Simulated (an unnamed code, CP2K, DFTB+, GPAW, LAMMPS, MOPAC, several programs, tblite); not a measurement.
What each method gives for ZnCdTe2 (ordering on zincblende)

ZnCdTe2 as one 4-atom ordering (P-4m2) on the zincblende lattice, relaxed with r2SCAN in the unnamed code, was computed with several methods. Space group P-4m2 (No. 115), tetragonal; conventional cell a = 4.464 Å, c = 6.382 Å, 31.79 Å³ an atom. Around Zn lie 4 Te at 2.67 Å; around Te lie 2 Zn at 2.67 Å and 2 Cd at 2.82 Å; around Cd lie 4 Te at 2.82 Å. Simulation only: spin-unpolarised, and no claim that this is the phase found in nature.

```yaml
crystal:
  lattice:
    - [4.46400, 0.00000, 0.00000]
    - [0.00000, 4.46400, 0.00000]
    - [0.00000, 0.00000, 6.38205]
  atoms:
    - { symbol: Zn, position: [0.00000, 0.00000, 0.00000] }
    - { symbol: Te, position: [0.00000, 0.50000, 0.22976] }
    - { symbol: Cd, position: [0.50000, 0.50000, 0.50000] }
    - { symbol: Te, position: [0.50000, 0.00000, 0.77024] }
```

Gaps and times are for a single point on this cell; volume and bulk modulus come from each method's own relaxation or energy curve at fixed shape, which is too stiff where a cell has free coordinates or axes. Times are rough, from shared hosts (AMD EPYC 7R43 64-Core Processor), and each method has its own mesh and cell size. A dagger marks a closed or tiny gap in a crystal that DFT finds insulating: a failure of the method or a wrong SCF state. A double dagger marks a value from a curve with shape and coordinates held. PM6 (MOPAC): levels, charges or heat of formation failed a check of plausibility, so no values are given. A star marks a curve whose lowest point is an end point. PM6 (MOPAC), PM7 (MOPAC), GFN1-xTB (tblite), GFN2-xTB (tblite) treat a cluster of cells at its zone centre, which samples few k points: where these miss a band edge, the gap comes out too large for that reason alone. Gaps from k meshes are read at a limited set of points (mesh, symmetry points, PBE's band edges), so each method's own least gap may be somewhat smaller. Force fields have no electrons; where one was fitted to this phase, its volume and modulus reflect the fit. xTB and the PM methods were fitted mostly to molecules, and can miss a solid's gap by electronvolts. Minimal bases can be far off for gaps. GLLB-SC's gap includes the derivative discontinuity. d marks a direct gap, i an indirect one (no mark: not told apart), a dash a value that wasn't computed or didn't pass its checks.

```
                              method              kind  gap (eV)  own volume (Å³/atom)  bulk modulus (GPa)  atoms computed  processor time
            CdTeZnSeHgS0.sw (LAMMPS)       force field         –                 31.05                 48‡               4               –
                         PM7 (MOPAC)    semi-empirical      7.00                     –                   –              32               –
                         PM6 (MOPAC)    semi-empirical         –                     –                   –              32               –
                   GFN1-xTB (tblite)     tight binding     0.08†                     –                   –              32               –
light PBE (260 eV and a coarse mesh)  light plane-wave    0.78 d                     –                   –               4           1.6 s
                    GFN1-xTB (DFTB+)     tight binding    1.40 d                     –                   –               4               –
                   GFN2-xTB (tblite)     tight binding      2.07               35.07*‡                35*‡              32               –
                                 PBE         semilocal    0.83 d                 32.75                 39‡               4            12 s
                      PBE/SZV (CP2K)       small basis    1.32 d                34.19‡                 41‡               4               –
              PBE/single zeta (GPAW)       small basis    0.85 d                     –                   –               4               –
                              r2SCAN         semilocal    1.35 d                 31.79                 45‡               4            27 s
                     PBE/DZVP (CP2K)       small basis    0.91 d                33.24‡                 39‡               4               –
                      GLLB-SC (GPAW)   model potential      1.49                     –                   –               4               –
```

Against r2SCAN (1.35 eV) and with closed or daggered gaps left aside, the nearest gap at the points sampled is that of PBE/SZV (CP2K) (-0.03 eV) and the farthest that of PM7 (MOPAC) (+5.65 eV). r2SCAN is only a yardstick of convenience: semilocal gaps usually lie below measured ones, which GLLB-SC and hybrids aim to mend.

Volumes against r2SCAN's: CdTeZnSeHgS0.sw (LAMMPS) -2.3 %, PBE +3.0 %.

The two programs disagree on GFN1-xTB's gap by more than sampling explains, so neither value is safe.

No spin-orbit coupling is included; it can move band edges with weight on the heavy atoms by tenths of an eV.
